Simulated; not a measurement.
Elements on the sites of an ideal diamond lattice, at a guessed lattice constant:

```yaml
crystal:
  lattice:
    - [-5.54811, -5.54811, 0.00000]
    - [0.00000, 5.54811, 5.54811]
    - [-5.54811, 5.54811, -5.54811]
  atoms:
    - { symbol: Si, position: [0.50000, 0.00000, 0.00000] }
    - { symbol: Si, position: [0.83333, 0.16667, 0.66667] }
    - { symbol: Si, position: [0.33333, 0.16667, 0.66667] }
    - { symbol: Si, position: [0.66667, 0.33333, 0.33333] }
    - { symbol: Si, position: [0.50000, 0.50000, 0.00000] }
    - { symbol: Si, position: [0.33333, 0.66667, 0.66667] }
    - { symbol: Si, position: [0.33333, 0.16667, 0.91667] }
    - { symbol: Si, position: [0.83333, 0.16667, 0.91667] }
    - { symbol: Si, position: [0.33333, 0.66667, 0.91667] }
    - { symbol: Si, position: [0.16667, 0.83333, 0.58333] }
    - { symbol: Si, position: [0.50000, 0.00000, 0.25000] }
    - { symbol: Si, position: [0.00000, 0.00000, 0.25000] }
    - { symbol: Ge, position: [0.00000, 0.00000, 0.00000] }
    - { symbol: Ge, position: [0.16667, 0.33333, 0.33333] }
    - { symbol: Ge, position: [0.00000, 0.50000, 0.00000] }
    - { symbol: Ge, position: [0.83333, 0.66667, 0.66667] }
    - { symbol: Ge, position: [0.66667, 0.83333, 0.33333] }
    - { symbol: Ge, position: [0.16667, 0.83333, 0.33333] }
    - { symbol: Ge, position: [0.66667, 0.33333, 0.58333] }
    - { symbol: Ge, position: [0.16667, 0.33333, 0.58333] }
    - { symbol: Ge, position: [0.50000, 0.50000, 0.25000] }
    - { symbol: Ge, position: [0.00000, 0.50000, 0.25000] }
    - { symbol: Ge, position: [0.83333, 0.66667, 0.91667] }
    - { symbol: Ge, position: [0.66667, 0.83333, 0.58333] }
```

Cell and atoms were relaxed without symmetry on coarser meshes and computed once more. Method: DFT PBE, scalar-relativistic, plane waves, PAW.

Settings: cutoff 420 eV, Γ-centred mesh 5×5×4 on the computed 24-atom cell, Gaussian smearing of 0.02 eV; no spin polarisation.

The relaxation ran on 2×2×2 (shifted) and then 3×3×2 k points with a smearing of 0.1 eV, from sites shaken by 0.02 Å.

Q: What does the relaxation give?

A: A volume of 21.97 Å³/atom and a gap on the mesh of 0.52 eV. It lies 0.02 eV/atom above the elements' standard states (static lattices, no corrections for gases). The atoms leave their sites by 0.05 Å (root mean square) and 0.09 Å at most, and the cell stretches by up to 0.2 % at fixed volume.

```
CELL_PARAMETERS angstrom
-5.60892 -5.60666 0.00263
-0.00096 5.60495 5.60683
-5.58859 5.58877 -5.58986
ATOMIC_POSITIONS crystal
Si 0.50108 0.00033 0.99836
Si 0.83317 0.16574 0.67157
Si 0.33415 0.16189 0.67153
Si 0.66432 0.32616 0.33002
Si 0.49624 0.49639 0.99491
Si 0.33320 0.66960 0.67112
Si 0.33882 0.16694 0.91602
Si 0.82940 0.16362 0.91628
Si 0.33934 0.66969 0.91648
Si 0.17446 0.83674 0.58699
Si 0.50220 0.00361 0.24359
Si 0.00242 0.00059 0.25110
Ge 0.00419 0.00501 0.00055
Ge 0.16739 0.32875 0.33694
Ge 0.00378 0.49728 0.99765
Ge 0.83817 0.66794 0.66205
Ge 0.66856 0.83827 0.32829
Ge 0.17251 0.83895 0.33537
Ge 0.66430 0.32578 0.58126
Ge 0.16839 0.33219 0.59284
Ge 0.50290 0.49654 0.24574
Ge 0.99821 0.49725 0.25287
Ge 0.83077 0.66458 0.91664
Ge 0.66455 0.83637 0.58429
```

The gap is read on a mesh, which can miss the band edges, so it can be too wide.

Cost: 2 runs of about 5.3 core-minutes in all (earlier runs that led there not counted), on Intel Xeon 6975P-C (Granite Rapids) (shared hosts).